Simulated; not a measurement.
Space group Pm-3m (No. 221). a = 5.973 Å, b = 5.973 Å, c = 5.973 Å, α = 90.00°, β = 90.00°, γ = 90.00°
```json
{"atom": "Sn", "site": "1a", "symmetry": "m-3m", "x": "0.0000", "y": "0.0000", "z": "0.0000"}
{"atom": "Pb", "site": "3c", "symmetry": "4/mm.m", "x": "0.5000", "y": "0.5000", "z": "0.0000"}
{"atom": "S", "site": "3d", "symmetry": "4/mm.m", "x": "0.0000", "y": "0.0000", "z": "0.5000"}
{"atom": "S", "site": "1b", "symmetry": "m-3m", "x": "0.5000", "y": "0.5000", "z": "0.5000"}
```

Equation of state of this SnPb₃S₄ structure (not necessarily the ground state), with shape and atoms relaxed at each volume where symmetry leaves them free. These are results of DFT PBE, scalar-relativistic, plane waves, PAW, not measurements.

Settings: cutoff 420 eV, Γ-centred mesh 6×6×6 on the computed 8-atom cell, Gaussian smearing of 0.10 eV; no spin polarisation.

```
V (Å³/atom)  E − E(largest V) (meV/atom)  P (GPa)  gap on mesh (eV)
     23.443                        41.71     8.82              0.00
     24.243                         4.74     6.08              0.00
     25.042                       -19.65     3.74              0.00
     25.841                       -33.17     1.72              0.00
     26.640                       -37.33    -0.01              0.00
     27.439                       -33.52    -1.48              0.00
     28.239                       -22.92    -2.73              0.00
     29.304                         0.00    -4.12              0.14
```

**Question.** Fit a third-order Birch–Murnaghan equation, E = E0 + (9V0B0/16)·[(x − 1)³B0' + (x − 1)²(6 − 4x)] with x = (V0/V)^(2/3), to E(V).

**Answer.** V0 = 26.64 Å³/atom, B0 = 53 GPa, B0' = 4.2.

Spin-orbit coupling is left out, which matters for the bands of heavy elements.

The cell was found from a structure generator's guess, not taken from experiment.

Run time: one of the runs behind this, the PBE cell relaxation (8 atoms in its input), took 2.1 min of wall time on one thread of Intel Xeon at 2.5 GHz (Skylake/Cascade Lake), with a peak memory of 0.59 GiB. Launch command: `dft run input.yaml --threads 1 --pin off --max-ram 2560MiB --backend cpu --events-out ev --progress --plain --runs-dir out`. The host was shared, so the time is rough. The program was a development build.
